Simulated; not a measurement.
input.yaml

```yaml
crystal:
  lattice:
    - [2.4535099019, 0.0, 0.0]
    - [-1.2267549509, 2.1248019035, 0.0]
    - [0.0, 0.0, 3.9634435015]
  atoms:
    - { symbol: Mn, position: [0.3333333333, 0.6666666667, 0.25] }
    - { symbol: Mn, position: [0.6666666667, 0.3333333333, 0.75] }
hamiltonian:
  xc: pbesol
  pseudopotentials:
    kind: paw
    paw:
      Mn: "pseudopotentials/Mn.paw"
basis:
  ecutwfc: 420
  fft_grid_basis: typed
kpoints:
  mp_grid: { grid: [17, 17, 9], shift: [0, 0, 0] }
magnetization:
  spin_polarized: false
scf:
  occupations: { method: fermi_dirac, width: 0.1 }
  lower_state_search: "off"
output:
  stress: true
```

and its output:

```
Warning: the record states the generating functional pbe (its physics header spells it `PBE`), which answers neither for hamiltonian.xc's functional nor for the pbesol family's — results may be inconsistent (PPs are generated against a specific XC)
Engine: dft, aarch64-unknown-linux-gnu
Pseudopotentials: kind: paw
Pseudopotential: Mn, paw, valence charge 15, recommended cutoff 420 eV (normal) 
Functional definition: PBEsol
  exchange = pbesol_x
  correlation = pbesol_c
Crystal: 2 atoms, lattice volume = 20.662 Å³
Basis set: ecut = 420 eV, 391 PW (Γ)
Bands: 19, of which v1, the nominal top of the filled ones, is band 15 counted from 1 (14 counted from 0)
Symmetry: 24 space group operations
Space group: P63/mmc (ITA 194), of the structure as read, at distance tolerance 2.7e-5 Å
k-points: 165 of 2601
Non-local potential: Mn, projectors of the file, l = 0: 3, l = 1: 2, l = 2: 3, l = 3: 1
PAW form: soft (Blöchl's): semilocal exchange-correlation on the pseudo side does not see the compensation charge
PAW frozen core: Mn, regenerated for the run's functional, and the local potential with it (the file was generated under x = pbe(κ = 0.804, μ = 0.2195149727645171), c = pbe(β = 0.06672455060314922))
PAW one-centre angular grid: Mn, 590 points (default); XC on 64 Gauss nodes
Initial density: superposition of atomic densities (neutral atoms: chi_scale 0, normalization atom), corrected by the library's trained network
Initial wavefunctions: pseudopotential atomic-orbital guess
Functional: x = pbesol(κ = 0.804, μ = 0.12345679012345678), c = pbesol(β = 0.046)
SCF iter   1: F=—  HF=-7737.589277 eV  |F-HF|=—  |Δ(HF+E_count)|=         —  Δρ=1.47e-2  dr2=2.36e-2  ethr=1.77e-3  ⟨swp⟩=3.8  Hψ=11264  notcnv=0
SCF iter   2: F=—  HF=-7737.584342 eV  |F-HF|=—  |Δ(HF+E_count)|=   4.94e-3  Δρ=4.35e-3  dr2=1.88e-3  ethr=7.88e-5  ⟨swp⟩=2.5  Hψ=6635  notcnv=0
SCF iter   3: F=—  HF=-7737.584076 eV  |F-HF|=—  |Δ(HF+E_count)|=   2.66e-4  Δρ=9.15e-4  dr2=5.96e-5  ethr=6.27e-6  ⟨swp⟩=2.0  Hψ=4430  notcnv=0
SCF iter   4: F=—  HF=-7737.584086 eV  |F-HF|=—  |Δ(HF+E_count)|=   9.74e-6  Δρ=1.76e-4  dr2=3.37e-6  ethr=1.99e-7  ⟨swp⟩=2.0  Hψ=5465  notcnv=0
SCF iter   5: F=—  HF=-7737.584087 eV  |F-HF|=—  |Δ(HF+E_count)|=   8.97e-7  Δρ=6.48e-5  dr2=2.76e-7  ethr=1.12e-8  ⟨swp⟩=2.0  Hψ=4352  notcnv=0
SCF iter   6: F=-7737.584087 eV  HF=-7737.584087 eV  |F-HF|=1.26e-8  |Δ(HF+E_count)|=   1.25e-7  Δρ=1.23e-5  dr2=1.72e-8  ethr=3.33e-10  ⟨swp⟩=4.4  Hψ=11506  notcnv=0
SCF 1 converged in 6 iterations: F = -7737.584087 eV  dr2 = 1.72e-8
SCF converged after 6 iterations
Free energy (F): -7737.584087 eV
Harris-Foulkes:  -7737.584087 eV  (|F-HF|=1.26e-8)
Internal energy: -7737.495651 eV  (E = F + TS)
E sigma→0 (E₀):  -7737.539869 eV
Entropy (-TS):   -0.088436 eV (-44.218 meV/atom)
Fermi energy:    20.993909 eV
--- Per-component energies (eV) ---
  E_band       = -289.371283
  E_kinetic    = 620.131842
  E_local      = -3040.967079  (includes V_loc(G=0)·N_el)
  E_nonlocal   = 474.863236
  E_hartree    = 1268.508910
  E_xc         = -231.504388
  E_vxc        = -297.874999  (∫ρ·V_xc dr)
  E_paw        = -2532.534871  (= ΣΔE_a)
  E_vpaw       = -582.551781  (= ΣTr[D̂ρ^β])
  E_aug_tail   = -0.000018  (compensation charges beyond the density's cutoff)
  E_ewald      = -4296.332584
  E_core_change = 0.339301  (= ΣΔE_core)
  E_smearing   = -0.088436  (= −TS)
  E_closure    = 0.000000  (closes the sum)
  Σ components = -7737.584087   (vs F -7737.584087, Δ=0.00e0)
--- Stress (GPa, compression-positive) ---
        0.038904       0.000000       0.000000
        0.000000       0.038904      -0.000000
        0.000000      -0.000000      -0.052941
  P = ⅓ Tr σ = 0.0083 GPa (0.083 kbar)
```

The PBEsol equation of state behind this (2 atoms in its input) took 1.5 s of wall time on 2 threads of Arm Neoverse V2. The host was shared, so the time is rough. The program was a development build.
